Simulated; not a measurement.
# 6 guesses for Sc2AlP3 and where they end

These are results of an electronic-structure code, DFT PBE, scalar-relativistic, plane waves, PAW, not measurements. All cells share a 420 eV cutoff and Γ-centred k meshes spaced at most about 0.3 Å⁻¹ (about 0.25 or finer for metals, 2π included). No spin polarisation in the final relaxations.

Each guess was relaxed in cell and atoms at zero pressure, within the symmetry of its start. These are static total energies at zero pressure. Coordination counts P atoms around Al and Sc (those within 1.25 times the shortest such distance or 1.15 times the sum of covalent radii; a plus sign parts nearer from farther groups; the shortest distance is added where it is long for a bond).

```csv
guess,made from,start group,V start (Å³/atom),end group,V end (Å³/atom),coordination at the end,gap on mesh (eV),E over the lowest end (meV/atom)
1,Li2CeO3 type,Cmmm,17.5,Cmmm,20.3,"Sc 5, Al 6",0,0
2,random cell,P-4m2,17.9,P-4m2,21.7,"Sc 4, Al 8 from 2.9 Å",0,475
3,random cell,P4mm,20.9,P4mm,22.5,"Sc 4, Al 6",0,482
4,PrGa2Co3 type,P6/mmm,17.8,?,?,?,?,?
5,Ce2NiGe3 type,P-6m2,17.9,P-6m2,17.4,"Sc 6+3, Al 3",0,337
6,Ca2GePd3 type,R-3m,18.9,R-3m,17.3,"Sc 3+6, Al 6",0,487
```

Guess 4 as it starts:

Space group P6/mmm (No. 191). a = 5.608 Å, b = 5.608 Å, c = 3.911 Å, α = 90.00°, β = 90.00°, γ = 120.00°
```json
{"atom": "Sc", "site": "2c", "symmetry": "-6m2", "x": "0.3333", "y": "0.6667", "z": "0.0000"}
{"atom": "Al", "site": "1a", "symmetry": "6/mmm", "x": "0.0000", "y": "0.0000", "z": "0.0000"}
{"atom": "P", "site": "3g", "symmetry": "mmm", "x": "0.5000", "y": "0.0000", "z": "0.5000"}
```

Problem. Predict the end of this guess and its energy over the lowest end.

Solution. It ends in space group P6/mmm (No. 191), with a = 5.646 Å, c = 4.068 Å, 18.7 Å³/atom and no gap. It lies 0.31 eV/atom over the lowest end, above guess 1 and below guess 5. Counting P atoms around Al and Sc, this end has Sc 6, Al 12 from 3.5 Å and the lowest (guess 1) has Sc 5, Al 6.

Space group P6/mmm (No. 191). a = 5.646 Å, b = 5.646 Å, c = 4.068 Å, α = 90.00°, β = 90.00°, γ = 120.00°
```tsv
atom	site	symmetry	x	y	z
Sc	2c	-6m2	0.3333	0.6667	0.0000
Al	1a	6/mmm	0.0000	0.0000	0.0000
P	3g	mmm	0.5000	0.0000	0.5000
```

The zero of energy is the elements' standard structures at the same level; no fitted shifts are applied. The references include black phosphorus.

Problem. Is the lowest end bound against the elements?

Solution. Yes: its formation energy is −0.86 eV/atom. A negative formation energy is needed for stability but isn't enough: competing phases decide.

For metals, differences of a few meV/atom aren't resolved. The zero gap of Cmmm may come from the functional, which often closes small gaps, or the cell may be a true semimetal. A magnetic state wasn't ruled out in cells without spin, among them P4mm. The reference form of P is held partly by dispersion forces, which this level lacks. Cells relaxed within their symmetry can be saddle points. A lower structure may well exist outside this small set. Some types were kept out of the candidates beforehand, so the set may lack a known form.

Time and hardware: 6 of the runs behind this (PBE cell relaxation; inputs of 6 atoms) took 57 s to 3.2 min of wall time each (median 2 min), on one thread of Intel Xeon at 2.7 GHz. Launch command: `dft run input.yaml --threads 1 --pin off --max-ram 2560MiB --backend cpu --events-out ev --progress --plain --runs-dir out`. The hosts were shared, so the times are rough. The program was a development build.
